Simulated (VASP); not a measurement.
HgS, 2 atoms in the cell. Symmetry: P-6m2, No. 187, hexagonal system. Conventional cell: a = 3.646 Å, b = 3.646 Å, c = 5.865 Å, α = 90.00°, β = 90.00°, γ = 120.00°. Around Hg (site symmetry -6m2) lie 6 S at 3.61 Å and 6 Hg at 3.65 Å. Around S (site symmetry -6m2) lie 6 Hg at 3.61 Å and 6 S at 3.65 Å. The cell was built by a generator and needn't be a form met in nature.

```yaml
Program: VASP 6.6.1
Task: band structure
Functional: LDA
Potentials_or_basis: VASP PAW LDA potentials, release 64 (Hg, S)
Cutoff: 520 eV
k_mesh: 6 × 6 × 4
Occupations: fermi-dirac, width 0.05 eV
Spin: spin-orbit coupling, no magnetisation
Further_INCAR_settings: ALGO = Normal; EDIFF = 1e-07; NBANDS = 30
```

Potentials or basis: VASP PAW LDA potentials, release 64 (Hg, S).

Launch:

```sh
$ cat potpaw_LDA.64/Hg/POTCAR potpaw_LDA.64/S/POTCAR > POTCAR
$ mpirun -np 1 vasp_ncl > vasp.out
```

Hardware: 1 thread of Intel(R) Xeon(R) Platinum 8488C (Sapphire Rapids), with other jobs on the host.

Q: Estimate the wall time of this run.

A: It took 7.7 min on 1 thread of Intel(R) Xeon(R) Platinum 8488C (Sapphire Rapids), on a shared host, peak memory 0.36 GiB. Counts: scf iterations 64, k points 30.
